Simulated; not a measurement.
A set of 12 reactions (ligand exchange), with CCSD(T)/CBS values in kJ/mol:

| reaction | ΔE |
| --- | --- |
| `[SiH]O[SiH3]` + `O[SiH2]N[SiH3]` → `[SiH3]N[SiH2]O[SiH3]` + `O[SiH]` | -12.0 |
| `C=C[Si](N)(N)Cl` + CH₃OH → `C=C[Si](N)(Cl)OC` + NH₃ | -44.3 |
| `C[SiH2]B(F)S` + `O[SiH3]` → `FB(S)O[SiH3]` + `C[SiH3]` | -149.8 |
| `C[SiH](O)[SiH3]` + `O[SiH](O)F` → `C[Si@H](O)O[Si@@H](O)F` + SiH₄ | -149.6 |
| `[SiH]O[SiH3]` + `CBS` → `CBS[SiH3]` + `O[SiH]` | 42.5 |
| `[SH][GaH][SH]` + CH₃NH₂ → `C[NH][GaH][SH]` + H₂S | 47.8 |
| `O[B](O[SiH3])[AlH][F]` + `O[SiH3]` → `OB(O[SiH3])O[SiH3]` + `[F][AlH2]` | -155.4 |
| `C[SiH]1[NH][AlH]1` + HBr → `Br[SiH]1[NH][AlH]1` + CH₄ | -118.2 |
| `CB(N)[SiH2][SiH3]` + `B[SeH]` → `B[Se][SiH2][SiH3]` + `CBN` | -70.7 |
| `[GeH3][GeH2][SiH2][GeH2][GeH3]` + `O[SiH](O)F` → `O[SiH](F)[O][GeH3]` + `[GeH3][SiH2][GeH2][GeH3]` | 3.6 |
| `C[SiH]1[SiH2]B1[SiH3]` + `C[SiH](N)O` → `C[SiH](N)O[SiH3]` + `C[SiH]1B[SiH2]1` | -84.8 |
| `C[Se]C(F)(F)F` + PH₃ → `C[Se]P` + `FC(F)F` | -73.3 |

Program: an electronic-structure code. Geometries: PBE0-D4/def2-TZVP. ΔE: electronic, gas phase. CCSD(T)/CBS is the MP2 limit (def2-TZVPP, def2-QZVPP) plus CCSD(T) − MP2 in def2-TZVPP, frozen cores. This one scheme is used for every species. DFT in def2-TZVPP. B3LYP here is the variant with VWN-RPA as its local correlation; programs differ in this. For Br, Ga, Ge, Se outer-core shells are correlated without core-valence functions, which leaves a few kJ/mol of doubt a bond. Scalar relativity is left out up to krypton. Each species was taken in one conformer, which may not be the lowest.

Give the mean, mean absolute and largest difference (level minus CCSD(T)/CBS, kJ/mol) for: PBE-D4, r2SCAN-D4, PBE0-D4, B3LYP-D4, ωB97X-V, ωB97M-V, PBE, r2SCAN, HF/def2-TZVPP, MP2/def2-TZVPP, SCS-MP2/def2-TZVPP, HF/def2-QZVPP, HF/CBS(def2), MP2/CBS(def2). (Estimate.)

Computed: 
| level | mean | mean absolute | largest |
| --- | --- | --- | --- |
| PBE-D4 | 8.6 | 10.7 | 23.9 |
| r2SCAN-D4 | 1.3 | 2.7 | 6.3 |
| PBE0-D4 | 4.9 | 6.6 | 15.8 |
| B3LYP-D4 | -0.3 | 2.8 | 5.9 |
| ωB97X-V | 0.7 | 2.8 | 8.1 |
| ωB97M-V | -0.2 | 3.1 | 7.8 |
| PBE | 9.3 | 11.3 | 27.7 |
| r2SCAN | 1.6 | 3.0 | 6.8 |
| HF/def2-TZVPP | -10.7 | 16.8 | -33.4 |
| MP2/def2-TZVPP | -2.2 | 2.7 | -6.7 |
| SCS-MP2/def2-TZVPP | -3.4 | 4.6 | -11.7 |
| HF/def2-QZVPP | -11.6 | 17.6 | -36.6 |
| HF/CBS(def2) | -11.7 | 17.7 | -37.0 |
| MP2/CBS(def2) | -2.7 | 3.6 | -9.7 |

The largest T1 diagnostic in the set is 0.016, for `O[SiH]` (customary mark 0.02).

CCSD(T)/CBS is a level of theory with its own doubt, and the functionals carry their triple-zeta basis error, so these figures describe this set and don't rank the functionals.

Wall-clock times of runs on species here (2 to 17 atoms): PBE-D4/def2-TZVPP single point (44 runs), 0.2 to 8.5 s each on 2 to 6 threads, plus one NVIDIA H100 GPU for 8 of the runs; B97M-V/def2-TZVPP single point (35 runs), 0.55 to 17 s each on 2 to 6 threads, plus one NVIDIA H100 GPU for 2 of the runs; CCSD(T)/def2-QZVPP single point (13 runs), 4.2 s to 3.2 min each on 2 to 4 threads, plus one NVIDIA H100 GPU for 2 of the runs; PBE0-D4/def2-TZVP vibrational analysis (34 runs), 1.7 s to 5.2 min each on 2 to 4 threads, plus one NVIDIA H100 GPU for one of the runs. They ran on various AMD EPYC, Arm Neoverse and Intel Xeon processors (where recorded). Some hosts and some GPUs were shared with other jobs. The program was a development build.
